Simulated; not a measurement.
## One structure, 3 elements: HfC3, HfSn3, HfPb3

Plane-wave DFT with scalar-relativistic PAW potentials, cutoff 420 eV, Γ-centred meshes chosen by cell and gap, Gaussian smearing with energies taken to zero width. Every cell was relaxed (cell and atoms) in a run of its own, within the symmetry of its start. Functional: PBE.

All members share space group Fm-3m and the same sites; only the element on one set of sites changes (C, Sn, Pb). Members needn't be the stable form of their composition. Energies over the elements, where given, are against the elements' standard states in the same functional (H₂, N₂, O₂ and halogens uncorrected, Hg as a solid). The first member:

Space group Fm-3m (No. 225). a = 5.452 Å, b = 5.452 Å, c = 5.452 Å, α = 90.00°, β = 90.00°, γ = 90.00°
```csv
atom,site,symmetry,x,y,z
Hf,4a,m-3m,0.0000,0.0000,0.0000
C,4b,m-3m,0.5000,0.0000,0.0000
C,8c,-43m,0.2500,0.7500,0.7500
```

| compound | V (Å³/atom) | a (Å) | energy over elements (eV/atom) |
| --- | --- | --- | --- |
| HfC3 | 10.13 | 5.452 | 2.230 |
| HfPb3 | 28.40 | 7.688 | 0.369 |

Problem. Predict the member with Sn.

Solution. V (Å³/atom) 25.46, a (Å) 7.413, energy over elements (eV/atom) 0.224. Interpolating linearly in period between C and Pb would give 23.84 Å³/atom (6.4 % too small), with 0.834 eV/atom over the elements. Over the whole series the volume grows at each step down the group; all are metallic on the mesh; none is bound against its elements in this structure, and Sn comes closest.

Spin-orbit coupling is left out, which matters for the bands of heavy elements. For Tl, Pb and Bi spin-orbit coupling shifts energies too.

Run times: 7 timed runs behind this took 2.5 s to 2.2 min of wall time each (median 16 s), on one thread of various AMD EPYC, Arm Neoverse and Intel Xeon processors (where recorded). Launch command of the longest: `dft run input.yaml --threads 1 --pin off --max-ram 2560MiB --backend cpu --events-out ev --progress --plain --runs-dir out`. Some hosts were shared, and the program was a development build.
